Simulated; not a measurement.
## Mn, diamond: geometry optimisation

All numbers below come from DFT, RPBE, plane waves (420 eV) with PAW, scalar-relativistic. (PAW data from PBE, frozen cores regenerated.)

k-point mesh 11×11×11, Fermi-Dirac smearing 0.1 eV, no spin polarisation. Cell and atoms relax.

Starting structure:

```cif
data_structure
_symmetry_space_group_name_H-M 'P 1'
_symmetry_Int_Tables_number 1
_cell_length_a 3.5533
_cell_length_b 3.5533
_cell_length_c 3.5533
_cell_angle_alpha 60.000
_cell_angle_beta 60.000
_cell_angle_gamma 60.000
_cell_volume 31.72
loop_
_atom_site_label
_atom_site_type_symbol
_atom_site_fract_x
_atom_site_fract_y
_atom_site_fract_z
_atom_site_occupancy
Mn1 Mn 0.12500 0.12500 0.12500 1
Mn2 Mn 0.87500 0.87500 0.87500 1
```

Q: What cell does the relaxation end in?

A: Fd-3m with a = 4.993 Å; 15.56 Å³ per atom against 15.86 at the start (-1.9 %).

Q: How much energy does the relaxation gain?

A: 2.3 meV per atom.

Path of the relaxation (the plane waves are chosen anew near the end, which can shift the energy a little):

```tsv
step	E − E(final) (meV/atom)	V (Å³/atom)	P (GPa)	max force (eV/Å)
0	2.29	15.862	-2.44	0.000
1	0.31	15.680	-0.97	0.000
2	-0.07	15.562	0.03	0.000
3	0.00	15.562	0.03	0.000
```

Spin polarisation is off here; a magnetic state may lie lower.

Time and hardware: the RPBE relaxation behind this (2 atoms in its input) took 5.4 s on 2 threads (processor not recorded). The program was a development build.
